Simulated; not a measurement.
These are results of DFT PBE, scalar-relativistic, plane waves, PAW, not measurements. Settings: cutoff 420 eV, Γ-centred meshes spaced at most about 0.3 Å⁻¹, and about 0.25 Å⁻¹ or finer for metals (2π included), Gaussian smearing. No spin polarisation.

All energies are static (0 K, no zero-point motion).

**Question.** Order these relaxed structures of Bi2TeO3 by energy, lowest first, with the energy over the lowest of them.
A.

```
Bi Te O
1.0
     6.51354    0.00000    0.00000
    -3.25677    5.64089    0.00000
     0.00000    0.00000    8.68998
Bi Te O
2 1 3
Direct
  0.00000 0.00000 0.16331
  0.00000 0.00000 0.83669
  0.00000 0.00000 0.50000
  0.24284 0.00000 0.00000
  0.00000 0.24284 0.00000
  0.75716 0.75716 0.00000
```

B.

```
Bi Te O
1.0
     3.51605    0.00000    0.00000
     0.00000    3.51605    0.00000
     0.00000    0.00000    8.69843
Bi Te O
2 1 3
Direct
  0.00000 0.50000 0.66618
  0.50000 0.00000 0.33382
  0.00000 0.00000 0.00000
  0.50000 0.50000 0.00000
  0.00000 0.50000 0.39929
  0.50000 0.00000 0.60071
```

C.

```
Bi Te O
1.0
     3.56679    0.00000    0.00000
    -1.78339    3.08893    0.00000
     0.00000    0.00000   13.25797
Bi Te O
2 1 3
Cartesian
  0.0000 2.0593 8.2671
  1.7834 1.0296 4.9909
  0.0000 0.0000 0.0000
  0.0000 0.0000 6.6290
  0.0000 2.0593 4.0305
  1.7834 1.0296 9.2275
```

D.

```
Bi Te O
1.0
     6.27984    0.00000    0.00000
    -3.13992    5.43850    0.00000
     0.00000    0.00000    3.22815
Bi Te O
2 1 3
Direct
  0.33333 0.66667 0.00000
  0.66667 0.33333 0.00000
  0.00000 0.00000 0.00000
  0.50000 0.00000 0.50000
  0.50000 0.50000 0.50000
  0.00000 0.50000 0.50000
```

**Answer.** C (0 meV/atom), D (80 meV/atom), B (106 meV/atom), A (420 meV/atom). Forms: C P-3m1; D P6/mmm; B P-4m2; A P-62m. Counting O or Te atoms around Bi (for each partner element, those within 1.25 times its shortest distance or 1.15 times the sum of covalent radii, where it is the nearest in units of that sum or under 1.3; a plus sign parts groups by distance over the sum of covalent radii): C has Bi 3+3; D has Bi 9; B has Bi 7; A has Bi 4. All come from invented guesses.

For metals, differences of a few meV/atom aren't resolved. No dispersion correction is applied, so the spacing and binding between layers, chains or molecules are poorly described (P-3m1, P-62m), and this can change margins and order among such cells. These runs have no spin–orbit coupling, which can matter for Bi and Te. Cells relaxed within their symmetry can be saddle points. Some types were kept out of the candidates beforehand, so the set may lack a known form.
